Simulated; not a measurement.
## Calculated core-level photoemission for MgBr2

Cell: an entry of the Crystallography Open Database (COD) whose atoms were relaxed with PBE, the cell held, repeated to a supercell; a hole's nearest image is 7.6 Å away.

```cif
data_MgBr2
_symmetry_space_group_name_H-M 'P-3m1'
_symmetry_Int_Tables_number 164
_cell_length_a 3.8100
_cell_length_b 3.8100
_cell_length_c 6.2600
_cell_angle_alpha 90.000
_cell_angle_beta 90.000
_cell_angle_gamma 120.000
loop_
_atom_site_label
_atom_site_type_symbol
_atom_site_symmetry_multiplicity
_atom_site_Wyckoff_symbol
_atom_site_fract_x
_atom_site_fract_y
_atom_site_fract_z
Mg1 Mg 1 a 0.0000 0.0000 0.0000
Br9 Br 2 d 0.6667 0.3333 0.2413
```

One atom of each set is listed; the run and its k-mesh use a cell of 24 atoms with edges of 7.62, 7.62, 12.52 Å.

Computed with an electronic-structure code: DFT, PBE, plane waves and PAW, scalar-relativistic, 420 eV cutoff, Γ-centred 3×3×2 k-points, fixed occupations.

Each value is a total-energy difference between the cell with one core hole and the ground state (ΔSCF), counted from the top of the valence band. The valence electrons get no spin in the cell with the hole, so they can't polarise against the unpaired core electron; that puts absolute values high, by some tenths of an eV and in some cases by about 1 eV. The periodic images are corrected with the calculated ε∞ = 3.57, 3.57, 3.22.

**Question.** What binding energies does the calculation give for Mg 1s, Br 3d?

**Answer.** 

```
 line  atom     first shell  E_B (eV)  j = l + ½ / j = l − ½ (eV)
Mg 1s     1  6 Br at 2.67 Å    1301.4                           –
Br 3d     9  3 Mg at 2.67 Å      67.5                 67.1 / 68.1
```

For p, d and f shells E_B is the weighted mean of the two lines, whose splitting comes from the free atom's Dirac orbitals.

The program doubts some values: the hole's higher moments are large; the potential far from the hole hasn't levelled off. Absolute PBE values can be off by an eV or more. Multiplets, satellites and widths aren't calculated.

Timing: the run behind this (24 atoms in its input) took 96 s of wall time on one thread of Intel Xeon Platinum 8488C (Sapphire Rapids). Command: `dft run input.yaml --threads 1 --pin off --max-ram 3072MiB --backend cpu --events-out ev --progress --plain --runs-dir out`. The host was shared with other jobs. The program was a development build.
